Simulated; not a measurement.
**What DFT gives for TiZn7Se8**

```xyz
16
Lattice="0.0000 5.7193 5.7193 5.7193 0.0000 5.7193 5.7193 5.7193 0.0000" Properties=species:S:1:pos:R:3 pbc="T T T"
Ti    0.0000    0.0000    0.0000
Zn    2.8597    2.8597    0.0000
Zn    2.8597    0.0000    2.8597
Zn    5.7193    2.8597    2.8597
Zn    0.0000    2.8597    2.8597
Zn    2.8597    5.7193    2.8597
Zn    2.8597    2.8597    5.7193
Zn    5.7193    5.7193    5.7193
Se    1.4723    1.4723    1.4723
Se    4.2470    4.2470    1.4723
Se    4.2470    1.4723    4.2470
Se    7.1491    4.2895    4.2895
Se    1.4723    4.2470    4.2470
Se    4.2895    7.1491    4.2895
Se    4.2895    4.2895    7.1491
Se    7.1491    7.1491    7.1491
```

Level: PBE, collinear spin; 420 eV; 4×4×4 Γ-centred mesh; fermi-dirac occupations (width 0.038 eV); the program, fixed geometry.

Magnetic state (reached from a saved solution, and it need not be the lowest): Ti1 up.

(1) What is the formation energy?

(2) Metal or insulator?

(3) Which element gives electrons and which takes them?

(4) Is the cell too large or too small?

Origin: a cell with a point defect, so it need not be a known compound.

Answers

(1) -0.67 eV an atom against the elements' usual phases (free molecules for gases, crystals otherwise, with no correction for O₂ or N₂), so it is bound against them; other compounds may still compete. Relaxing would lower it.

(2) It is a metal, with about 1.6 states/eV a cell as the mean within 0.25 eV of the Fermi level, mostly Ti d (74 %).

(3) Bader charges in e: Ti +1.30, Zn +0.73, Se -0.86 to -0.75. In the mean Ti gives up most and Se takes most.

(4) The pressure is 1.6 GPa (compression positive), so with the atoms held at these fractions the cell would first expand.

The run behind this (16 atoms in its input) needed 94 s of wall time on 2 threads (processor not recorded). The program was a development build.
